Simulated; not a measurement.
# MnSi at fixed geometry

One self-consistent run on MnSi (derived from a known structure by a point defect), nothing relaxed, to see whether it is a metal or has a gap, how the charge is shared and how far the cell is from equilibrium.

Program: an electronic-structure code. Level of theory: DFT, PBE, no spin polarisation, plane waves, PAW. These are calculated values, not measurements.

### 1 The cell

Cell: a = 3.880 Å, b = 3.866 Å, c = 5.813 Å, α = 71.24°, β = 72.06°, γ = 90.18°. First neighbours, in Å: Si1: 4 Mn at 2.14 to 2.63, 1 Si at 2.51; Si2: 4 Mn at 2.28 to 2.48, 1 Si at 2.51; Mn3: 2 Mn at 2.28 to 2.55, 4 Si at 2.28 to 2.63; Mn4: 4 Si at 2.14 to 2.60, 2 Mn at 2.28 to 2.55.

Its coordinates follow in the input file.

The run starts from a saved solution of this cell (checkpoint.read), perhaps found on another mesh.

### 2 Self-consistent run

The input, input.yaml:

```yaml
crystal:
  lattice:
    - [-0.006123, 3.879924, 0.053689]
    - [3.865617, -0.006123, 0.021282]
    - [1.90139, 1.865363, -5.16684]
  atoms:
    - { symbol: Si, position: [0.384867, 0.432407, 0.223409] }
    - { symbol: Si, position: [0.567155, 0.591229, 0.744907] }
    - { symbol: Mn, position: [0.815123, 0.180913, 0.496688] }
    - { symbol: Mn, position: [0.193929, 0.73451, 0.48015] }
kpoints:
  mp_grid: { grid: [5, 5, 4], shift: [0.0, 0.0, 0.5] }
magnetization:
  spin_polarized: false
scf:
  occupations: { method: fermi_dirac }
  lower_state_search: "off"
  max_iter: 200
hamiltonian:
  pseudopotentials: { kind: paw }
  xc: pbe
basis:
  ecutwfc: 420
  fft_grid_basis: typed
output:
  forces: true
  stress: true
  eigenvalues: true
  bader: true
  populations: true
  elf: true
  write_potential: true
  volumetric_format: npy
  dos:
    e_range: [-12, 8]
    de: 0.05
    projected: { site_lists: { Mn: [Mn], Si: [Si] } }
checkpoint:
  read: saved_state
```

What does the calculation give? Wanted: largest force; pressure; character; Bader charges.

The runs gave:

| quantity | value |
| --- | --- |
| largest force | 2.715 eV/Å on Si1 |
| pressure | -6.6 GPa |
| formation energy (elements from separate runs) | 0.64 eV/atom |
| character | metal |
| density of states, mean within 0.25 eV of the Fermi level | 5.3 per eV per cell |
| Bader charges | Si -0.14 to 0.00, Mn +0.03 to +0.11 e |

**Reading.** Bands cross the Fermi level: a metal; within 0.25 eV of the Fermi level the density of states averages 5.3 per eV per cell, mostly Mn d (87 %). Forces reach 2.7 eV/Å, so the geometry is far from rest and the levels are not those of the relaxed cell. At -6.6 GPa the cell is stretched and would shrink, and unequal principal stresses would change its shape. Against the elements' reference phases (Si diamond, alpha-Mn (A12); separate runs with the same functional) the formation energy is 0.64 eV per atom, so at this geometry and without moments it is not bound against them. By Bader's partition Mn gives up most (+0.07 e) and Si takes most (-0.07 e).

Caveats: no spin polarisation, so a magnetic state may lie lower; the k mesh is coarse for a cell without a gap.

Time and hardware: the run behind this (4 atoms in its input) took 61 s on 2 threads (processor not recorded). The program was a development build.
